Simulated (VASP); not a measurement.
Wanted: the native input for a VASP 6.6.1 run.

```
Task                               : single point
Functional                         : HSE06
Potentials or basis                : VASP PAW PBE potentials, release 64 (Si, C)
Cutoff                             : 520 eV
k mesh                             : 6 × 6 × 6
Occupations                        : gaussian, width 0.01 eV
Spin                               : no spin polarisation
Dipole correction                  : no
Exchange at q = 0                  : truncated
Grid for exact exchange (PRECFOCK) : Normal
Screening parameter                : 0.2079 1/A
Further INCAR settings             : ALGO = Normal; EDIFF = 1e-07; NBANDS = 11
```

SiC:

```xyz
2
Lattice="0.0000 1.9894 1.9894 1.9894 0.0000 1.9894 1.9894 1.9894 0.0000" Properties=species:S:1:pos:R:3 pbc="T T T"
Si    0.0000    0.0000    0.0000
C     0.9947    0.9947    0.9947
```

The cell was built by a generator and needn't be a form met in nature.

These files were run (other wordings do the same):

POSCAR

```
SiC
1.0
    0.0000000000      1.9894255490      1.9894255490
    1.9894255490      0.0000000000      1.9894255490
    1.9894255490      1.9894255490      0.0000000000
Si C
1 1
Direct
    0.0000000000      0.0000000000      0.0000000000
    0.2500000000      0.2500000000      0.2500000000
```

INCAR.step1

```
SYSTEM = SiC
PREC = Accurate ; ENCUT = 520
EDIFF = 1E-5 ; ISMEAR = 0
SIGMA = 0.01 ; LREAL = .FALSE.
LASPH = .TRUE. ; NELM = 60
ALGO = Normal ; ISIF = 2
LWAVE = .TRUE. ; NBANDS = 11
GGA = PE
```

INCAR.step2

```
SYSTEM = SiC
PREC = Accurate ; ENCUT = 520
EDIFF = 1E-7 ; ISMEAR = 0
SIGMA = 0.01 ; LREAL = .FALSE.
LASPH = .TRUE. ; NELM = 60
ALGO = Normal ; ISIF = 2
LWAVE = .FALSE. ; LCHARG = .TRUE.
GGA = PE ; LHFCALC = .TRUE.
HFSCREEN = 0.2079 ; PRECFOCK = Normal
LELF = .TRUE. ; LVHAR = .TRUE.
NBANDS = 11 ; ISTART = 1
```

KPOINTS

```
Automatic mesh
0
G
  6 6 6
  0 0 0
```

Potentials or basis: VASP PAW PBE potentials, release 64 (Si, C).

Command:

```console
$ cat potpaw_PBE.64/Si/POTCAR potpaw_PBE.64/C/POTCAR > POTCAR
$ cp INCAR.step1 INCAR
$ mpirun -np 1 vasp_std > vasp.out
$ cp INCAR.step2 INCAR
$ mpirun -np 1 vasp_std > vasp.out
```

Results of the run:

```
Pressure               : 101.2 GPa
Band gap on the k mesh : 2.02 eV, indirect (least direct gap 6.05 eV)
```

Caveat: the k mesh is coarse (spacing up to 0.46 Å⁻¹), so the values aren't converged, least of all with exact exchange; the pressure on the cell as given is tens of GPa; the PAW data sets were made with another functional, which shifts forces and pressure a little.

It took 7.9 min on 1 thread of AMD EPYC 7R43 64-Core Processor (Zen 3), with other jobs on the host, peak memory 0.2 GiB.
